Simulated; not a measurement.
Level of theory: DFT PBE, scalar-relativistic, plane waves, PAW. Settings: cutoff 420 eV, Γ-centred meshes spaced at most about 0.3 Å⁻¹, and about 0.25 Å⁻¹ or finer for metals (2π included), Gaussian smearing. No spin polarisation in the final relaxations.

All energies are static (0 K, no zero-point motion).

Two relaxed structures of SiC₄:

1.

```
Si C
1.0
    -3.45071    3.45071    1.24540
     3.45071   -3.45071    1.24540
     3.45071    3.45071   -1.24540
Si C
1 4
Direct
  0.00000 0.00000 0.00000
  0.72194 0.72194 0.44388
  0.72194 0.27806 0.00000
  0.27806 0.72194 0.00000
  0.27806 0.27806 0.55612
```

2.

```
Si C
1.0
     3.43945    0.00000    0.00000
     1.61877    4.12356    0.00000
     1.40788   -0.08190    6.16056
Si C
2 8
Direct
  0.94663 0.32741 0.91275
  0.15444 0.69023 0.30433
  0.53110 0.76719 0.46296
  0.60648 0.79314 0.90444
  0.46599 0.11428 0.42857
  0.84881 0.00442 0.78196
  0.37603 0.24731 0.23418
  0.45621 0.17430 0.66367
  0.27072 0.02000 0.09894
  0.34359 0.86171 0.70819
```

Task: Which is lower in energy, and by how much?

Result: Cell 2 is lower, by 0.35 eV/atom. Cell 1 has space group I4/mmm (No. 139), 11.9 Å³/atom and no gap on its mesh; cell 2 has space group P1 (No. 1), 8.7 Å³/atom and a gap of 1.30 eV. Counting C atoms around Si (those within 1.25 times the shortest such distance or 1.15 times the sum of covalent radii, 1.27 where that leaves under three; a plus sign parts nearer from farther groups; the shortest distance is added where it exceeds 1.18 times the sum of covalent radii; a slash parts the counts of unlike sites), cell 1 has Si 12 from 2.5 Å and cell 2 has Si 4/4+1. Cell 1 holds Si–Si chains (shortest 2.49 Å) and C–C chains (shortest 1.36 Å); cell 2 holds C–C nets (shortest 1.37 Å). The denser one is the lower, and pressure would at first widen the difference. Even the lower one lies +0.91 eV/atom against the reference forms of the elements (uncorrected), so neither is stable at this level. Both come from invented guesses. A third cell relaxed alike, in Pmna, lies 0.34 eV/atom below the lower of the two.

Kohn–Sham gaps at this level usually fall short of measured ones. Cells relaxed within their symmetry can be saddle points.

The preference for cell 2 probably comes from better-saturated valences. In cell 1 the shortest Si–C distance, 2.5 Å, is well beyond a normal single bond, so the count of 12 describes packing around silicon rather than twelve covalent bonds. The carbon chains keep short, π-bonded links but gain little from silicon, and the Si–Si contacts are themselves somewhat stretched. Unsaturated chain states probably account for the missing gap.

In cell 2, silicon is tied into a carbon network with roughly fourfold surroundings. More electrons can then enter localised σ bonds, which fits both the denser packing and the gap of 1.30 eV. The shortest C–C distance, 1.37 Å, suggests that some double bonding survives, so the network is not purely diamond-like.

The positive energy against the elements fits the known chemistry: silicon and carbon form a stable 1:1 carbide, while surplus carbon tends to separate as graphite. Decomposition into that carbide and carbon would therefore be an even stricter test than decomposition into the elements.

Time and hardware: 3 of the runs behind this (PBE cell relaxation; inputs of 5 to 10 atoms) took 1.7 to 4.8 min of wall time each, on one thread of Arm Neoverse V1. Launch command: `dft run input.yaml --threads 1 --pin off --max-ram 2560MiB --backend cpu --events-out ev --progress --plain --runs-dir out`. The hosts were shared with other jobs. The program was a development build.
